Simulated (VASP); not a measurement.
Set up this calculation in VASP 6.6.1, as the native input.

```
Task                   : single point
Functional             : PBE
Potentials or basis    : VASP PAW PBE potentials, release 64 (Y_sv)
Cutoff                 : 520 eV
k mesh                 : 21 × 21 × 5
Occupations            : methfessel-paxton, width 0.1 eV
Spin                   : no spin polarisation
Dipole correction      : no
Further INCAR settings : ALGO = Normal; EDIFF = 1e-06; NBANDS = 54
```

The structure of Y (an interface model) lies in POSCAR:

```
Y                                       
1.0
    3.6446646000      0.0000000000      0.0000000000
   -1.8223323000      3.1563721800      0.0000000000
    0.0000000000      0.0000000000     22.8225599899
  Y             
     8
Direct
     0.0000000000000000    0.0000000000000000    0.0004779444444744
     0.3333330000000032    0.6666669999999968    0.1250000000000000
     0.0000000000000000    0.0000000000000000    0.2495220555555255
     0.3333330000000032    0.6666669999999968    0.3750000000000000
     0.6666669999999968    0.3333330000000032    0.5004779444444745
     0.3333330000000032    0.6666669999999968    0.6250000000000000
     0.6666669999999968    0.3333330000000032    0.7495220555555255
     0.3333330000000032    0.6666669999999968    0.8750000000000000
```

The cell was built by a generator and needn't be a form met in nature.

These files were run (other wordings do the same):

INCAR

```
SYSTEM = Y
ALGO = Normal ; EDIFF = 1E-6
ENCUT = 520 ; GGA = PE
ISIF = 2 ; ISMEAR = 1
KPAR = 2 ; LASPH = .TRUE.
LCHARG = .FALSE. ; LREAL = .FALSE.
LWAVE = .FALSE. ; NBANDS = 54
NELM = 80 ; PREC = Accurate
SIGMA = 0.1
```

KPOINTS

```
k-points
0
G
  21 21 5
  0 0 0
```

Potentials or basis: VASP PAW PBE potentials, release 64 (Y_sv).

Command:

```sh
$ cat potpaw_PBE.64/Y_sv/POTCAR > POTCAR
$ mpirun -np 2 vasp_std > vasp.out
```

It gave:

```json
{"Pressure": "-0.4 GPa", "Largest force": "0.006 eV/Å", "Band gap on the k mesh": "none (metal or under the smearing width)"}
```

It took 12 min on 2 MPI ranks on Intel(R) Xeon(R) 6975P-C (Granite Rapids), with other jobs on the host, peak memory 1.4 GiB a rank.
